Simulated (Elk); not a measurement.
**Structure and magnetism of virtual metals along a row**

Elk 11.2.3 (with local patches), all-electron APW+lo under PBE, scalar-relativistic bands without spin–orbit coupling, R·Kmax = 7.5, k spacing 0.17 Å⁻¹, smearing 0.05 to 0.08 eV. Each row is a metal of one kind of atom with the nuclear charge Z (fractional values are virtual atoms), in bcc, fcc and hcp (c/a = 1.62) at the volume given, which was set and not relaxed, so trends mix Z with V. N(EF) comes from the interpolated density of states. Between Z = 23.5 and 28.9 each structure takes the lower of its ferromagnetic and non-magnetic solutions, and antiferromagnetic order, which Cr and Mn prefer, wasn't tried; elsewhere spin is left out. Energies are extrapolated to zero smearing and carry up to 10 meV/atom of mesh noise.

```tsv
Z	V (Å³/atom)	fcc − bcc (meV/atom)	hcp − bcc (meV/atom)	moment bcc (μB)	moment fcc (μB)	N(EF) bcc (states/eV)	sphere radius (bohr)
19.31	56.28	-4	-1	–	–	0.90	2.60
21.16	23.56	?	?	–	–	2.63	2.60
24.33	12.10	?	271	0.00	0.00	1.38	2.25
31.42	19.00	-13	-3	–	–	0.45	2.60
```

Q: Give the missing entry: row "21.16", column "fcc − bcc (meV/atom)".

A: -80.

Q: Fill in "hcp − bcc (meV/atom)" for the row "21.16".

A: -126.

Q: Fill in "fcc − bcc (meV/atom)" for the row "24.33".

A: 211.

Time and hardware: 15 timed runs behind this took 6.7 s to 11 min of wall time each (median 19 s), on one thread of various Arm Neoverse and Intel Xeon processors. Launch command: `OMP_NUM_THREADS=1 elk`. The hosts were shared, so the times are rough.
